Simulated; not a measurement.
Ga3BiO4: competing structures

Theory: DFT PBE, scalar-relativistic, plane waves, PAW. Settings: cutoff 420 eV, Γ-centred meshes spaced at most about 0.3 Å⁻¹, and about 0.25 Å⁻¹ or finer for metals (2π included), Gaussian smearing. No spin polarisation.

Energies over the elements count from the elements' standard structures at the same level (O₂ as a molecule), with no fitted energy shifts.

These are static total energies at zero pressure. The comparison covers the computed candidates alone. No dispersion correction is applied, so the spacing and binding between layers, chains or molecules are poorly described (P4/mmm), and this can change margins and order among such cells. These runs have no spin–orbit coupling, which can matter for Bi.

Invented guesses were relaxed alike, and ends that match in structure were merged. ΔE counts from the first row. Coordination counts O atoms around Bi and Ga (those within 1.25 times the shortest such distance or 1.15 times the sum of covalent radii, 1.27 where that leaves under three; the shortest distance is added where it exceeds 1.18 times the sum of covalent radii; a slash parts the counts of unlike sites). The ends were matched against large subsets of the Crystallography Open Database and the Materials Project, so a missing match doesn't prove that a structure is unreported.

```
#                         reached from  type and space group  atoms  Å³/atom                        coordination  ΔE (meV/atom)  gap on mesh (eV)  in databases
1  a cell proposed by chemical analogy       I-42m (No. 121)      8     15.1  Ga 4/4 from 2.6 Å, Bi 4 from 2.6 Å              0              0.00      no match
2                Bi3BrO4 type (P4/mmm)      P4/mmm (No. 123)      8     14.8             Ga 4/8, Bi 8 from 3.8 Å            222              0.00      no match
3                 TlIn3Se4 type (I422)         I422 (No. 97)      8     15.8  Ga 4/8 from 3.0 Å, Bi 8 from 3.0 Å            272              0.00      no match
```

The lowest: Space group I-42m (No. 121), tetragonal, a = 4.343 Å, c = 12.788 Å. Ga on a site of symmetry -4 is surrounded by 4 O at 1.88 Å; Ga on a site of symmetry -42m has 4 O at 2.64 Å and 4 Bi at 3.07 Å; around Bi lie 4 O at 2.59 Å and 4 Ga at 3.07 Å; O is surrounded by 2 Ga at 1.88 Å, 1 Bi at 2.59 Å and 1 Ga at 2.64 Å. Its energy over the elements is −1.23 eV/atom. It lies below the elements, which doesn't yet make it stable against other compounds or structures. An observed structure of this formula, if there is one, may be missing.

Space group I-42m (No. 121). a = 4.343 Å, b = 4.343 Å, c = 12.788 Å, α = 90.00°, β = 90.00°, γ = 90.00°
```
atom  site  symmetry       x       y       z
  Ga    4d      -4..  0.5000  0.0000  0.2500
  Ga    2a      -42m  0.0000  0.0000  0.0000
  Bi    2b      -42m  0.5000  0.5000  0.0000
   O    8i       ..m  0.7565  0.7565  0.3343
```

The second: Space group P4/mmm (No. 123), tetragonal, a = 3.590 Å, c = 9.215 Å. Ga on a site of symmetry 4mm is surrounded by 4 O at 1.93 Å, 4 Ga at 3.21 Å, 4 Ga at 3.59 Å and 4 Bi at 3.67 Å; Ga on a site of symmetry 4/mmm has 8 O at 2.19 Å; around Bi lie 4 Bi at 3.59 Å, 8 Ga at 3.67 Å and 8 O at 3.80 Å; around O lie 2 Ga at 1.93 Å, 2 Ga at 2.19 Å, 5 O at 2.51–2.54 Å, 8 O at 3.57–3.59 Å, 2 Ga at 3.69 Å and 2 Bi at 3.80 Å. Counting O atoms around Bi and Ga, the first has Ga 4/4 from 2.6 Å, Bi 4 from 2.6 Å and the second has Ga 4/8, Bi 8 from 3.8 Å. Cells relaxed within their symmetry can be saddle points. Some structure types and database cells were kept out of the candidates from the start, so a known form may be missing.
